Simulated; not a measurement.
# TaSi$_{3}$: short dynamics, then relaxation

A packing of 16 atoms, thrown in at random and pushed apart as soft spheres with like charges further apart (12 Si, 4 Ta) went through Langevin stages in a fixed cell of 17.35 Å³/atom, at one k point, without spin and with a Fermi–Dirac width of kT (0.05 eV at least). Level of theory: DFT PBE, scalar-relativistic, plane waves, PAW.

| thermostat (K) | duration (fs) | friction (1/fs) | cutoff (eV) | mean T (K) | mean P (GPa) | mean square displacement (Å²) |
| --- | --- | --- | --- | --- | --- | --- |
| 3030 | 72 | 0.030 | 320 | 3240 | 4.2 | 0.44 |
| 3030 | 531 | 0.030 | 420 | 3013 | 5.2 | 2.62 |
| 2180 | 513 | 0.030 | 420 | 2221 | 3.5 | 0.90 |
| 1210 | 474 | 0.030 | 420 | 1367 | -4.6 | 0.49 |
| 300 | 750 | 0.030 | 420 | 297 | -7.6 | 0.36 |

Means run over the second half of a stage; pressure includes the kinetic part; displacements count from the stage's start, the atoms' common shift taken off. In so short a run the atoms moved about a bond length or less in the hot stages, so this is an annealed packing, not a quenched equilibrium liquid.

Cell and atoms were then relaxed on coarser meshes and computed once more: Settings: cutoff 420 eV, Γ-centred mesh 5×5×5 on the computed 16-atom cell, Gaussian smearing of 0.10 eV; no spin polarisation.

Q: What structure is left?

A: One draw of many: 16.50 Å³/atom with no gap on the mesh, 0.04 eV/atom above the elements' standard states (static lattices, no corrections for gases) (a random packing after short dynamics, relaxed).

Counting as bonded all pairs within 1.2 times the summed covalent radii:

| atom → neighbour | mean count | mean length (Å) | spread (Å) |
| --- | --- | --- | --- |
| Si → Si | 3.00 | 2.53 | 0.10 |
| Si → Ta | 2.83 | 2.68 | 0.12 |
| Ta → Si | 8.50 | 2.68 | 0.12 |
| Ta → Ta | 2.50 | 3.23 | 0.19 |

Angles between all pairs of such bonds at an atom (mean ± spread): 100 ± 31° at Si, 97 ± 34° at Ta.

```
Si Ta
1.0
     6.40809    0.00944    0.38867
     0.01167    6.52435   -0.31310
     0.39004   -0.30800    6.35473
Si Ta
12 4
Direct
  0.45832 0.71678 0.48507
  0.26882 0.21111 0.66199
  0.86113 0.73530 0.40655
  0.40721 0.09145 0.30257
  0.04799 0.25918 0.03975
  0.51818 0.39074 0.92458
  0.72805 0.07029 0.99972
  0.02441 0.94465 0.75037
  0.80201 0.64841 0.00872
  0.22385 0.79821 0.18496
  0.51041 0.79356 0.86377
  0.87393 0.41240 0.63807
  0.20966 0.45385 0.34116
  0.69177 0.37862 0.28802
  0.18040 0.58332 0.82749
  0.66624 0.06262 0.60573
```

The final mesh leaves forces up to 0.29 eV/Å and stresses up to 0.4 GPa: the relaxation ran on a coarser mesh, so the cell's shape, its bonds and its energy belong partly to that mesh.

Spin-orbit coupling is left out, which matters for the bands of heavy elements.

Cost: 6 runs of about 43 core-minutes in all (earlier runs that led there not counted), on AMD EPYC 7R43 (Zen 3) (shared hosts).